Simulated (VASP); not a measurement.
System: ZnO (zinc blende type), 2 atoms in the cell.

```yaml
crystal:
  lattice:
    - [0.00000, 2.31000, 2.31000]
    - [2.31000, 0.00000, 2.31000]
    - [2.31000, 2.31000, 0.00000]
  atoms:
    - { symbol: Zn, position: [0.00000, 0.00000, 0.00000] }
    - { symbol: O, position: [0.25000, 0.25000, 0.25000] }
```
Lattice in Å, positions in fractions of it.

The calculation used HSE06, plane waves, standard recommended PAW potentials (VASP 6.6.1).

Cutoff 520 eV; orbitals from an earlier step on the same cell; potentials Zn O; PREC = Accurate; HFSCREEN = 0.208; HFRCUT = 0; PRECFOCK = Normal; k-mesh 2×2×2 Γ-centred; Fermi–Dirac smearing of 0.02 eV; no spin polarisation.

Question: How large is the gap on this mesh, is it direct, and where do the band edges lie (fractions of the reciprocal vectors of this cell)?

Answer: 2.40 eV, direct at (0.000, 0.000, 0.000).

Question: List the levels near the gap at (0.000, 0.000, 0.000), (0.500, 0.000, 0.000), (0.500, 0.500, 0.000), in eV from the top of the valence band (v1 is the highest filled band, c1 the lowest empty one).

Answer: 
| k | v4 | v3 | v2 | v1 | c1 | c2 | c3 |
| --- | --- | --- | --- | --- | --- | --- | --- |
| (0.000, 0.000, 0.000) | -5.83 | 0.00 | 0.00 | 0.00 | 2.40 | 15.19 | 15.19 |
| (0.500, 0.000, 0.000) | -5.75 | -5.06 | -0.80 | -0.80 | 7.26 | 9.86 | 14.85 |
| (0.500, 0.500, 0.000) | -5.70 | -3.69 | -2.22 | -2.22 | 6.81 | 10.88 | 13.16 |

The k-mesh is coarse, so these values belong to this mesh and can lie far from the converged ones. This cubic structure is a model: it isn't the usual form of the substance at ambient conditions, and such phases are metastable or hypothetical. Potentials made with PBE were used with another functional.

The VASP run behind this (2 atoms in its input) took 8.9 s on one MPI rank (processor not recorded). Launch command: `vasp_std`. The host was shared with other jobs.
